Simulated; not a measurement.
## IrS: convergence with k mesh

The system is IrS.

```
Ir S
1.0
     3.48970    0.00000    0.00000
    -1.74485    3.02217    0.00000
     0.00000    0.00000    4.34569
Ir S
1 1
Direct
  0.99266 0.98633 0.49834
  0.66472 0.32953 0.00225
```

The cell was built by a generator and needn't be a form met in nature.

The cell isn't the ideal one: atoms moved at random, drawn with an rms of 0.05 Å.

| Item | Value |
| --- | --- |
| Program | unnamed code |
| Task | convergence study |
| Functional | PBE |
| Potentials or basis | built-in PAW |
| Cutoff | 420 eV (not typed: the program's choice for these potentials) |
| k mesh | 3 × 3 × 2 |
| Occupations | gaussian, width 0.05 eV |
| Spin | no spin polarisation |

These are the settings of the first run; the series varies k mesh, with any setting tied to it.

Hardware: 2 threads of Intel(R) Xeon(R) Platinum 8259CL CPU @ 2.50GHz (Skylake/Cascade Lake) (shared host).

**Question.** The values tried are 3 × 3 × 2, 3 × 3 × 3, 4 × 4 × 3, 5 × 5 × 4, 6 × 6 × 5, 8 × 8 × 6, 10 × 10 × 7, 12 × 12 × 9, 14 × 14 × 10, loosest first. From which on does the pressure stay within 0.1 GPa of the tightest run that finished?

**Answer.** From 6 × 6 × 5 on.

| k mesh | energy less the tightest run, at zero smearing (meV/atom) | pressure (GPa) | largest force (eV/Å) | SCF cycles | CPU time (s) | peak memory (GiB) |
| --- | --- | --- | --- | --- | --- | --- |
| 3 × 3 × 2 | -5.45 | -27.37 | 0.180 | 7 | 1.1 | 0.34 |
| 3 × 3 × 3 | 21.67 | -27.20 | 0.176 | 6 | 1.2 | 0.35 |
| 4 × 4 × 3 | -1.20 | -27.47 | 0.157 | 7 | 1.8 | 0.36 |
| 5 × 5 × 4 | 12.95 | -27.58 | 0.147 | 6 | 2.9 | 0.39 |
| 6 × 6 × 5 | 1.02 | -27.77 | 0.176 | 7 | 5.2 | 0.42 |
| 8 × 8 × 6 | -1.27 | -27.73 | 0.137 | 7 | 10 | 0.49 |
| 10 × 10 × 7 | 1.29 | -27.69 | 0.140 | 7 | 18 | 0.59 |
| 12 × 12 × 9 | -1.25 | -27.74 | 0.143 | 7 | 34 | 0.81 |
| 14 × 14 × 10 | 0.00 | -27.71 | 0.141 | 7 | 53 | 1 |

Against the tightest run, the largest force stays within 0.005 eV/Å from 8 × 8 × 6 on. Not settled before the last step: the energy (to 1 meV/atom). Meshes of other sizes hit other points, so gaps and Fermi surfaces needn't settle smoothly. The tightest run that finished is the yardstick and may itself not be fully converged.

Spin-orbit coupling is left out, which matters for the levels of Ir.
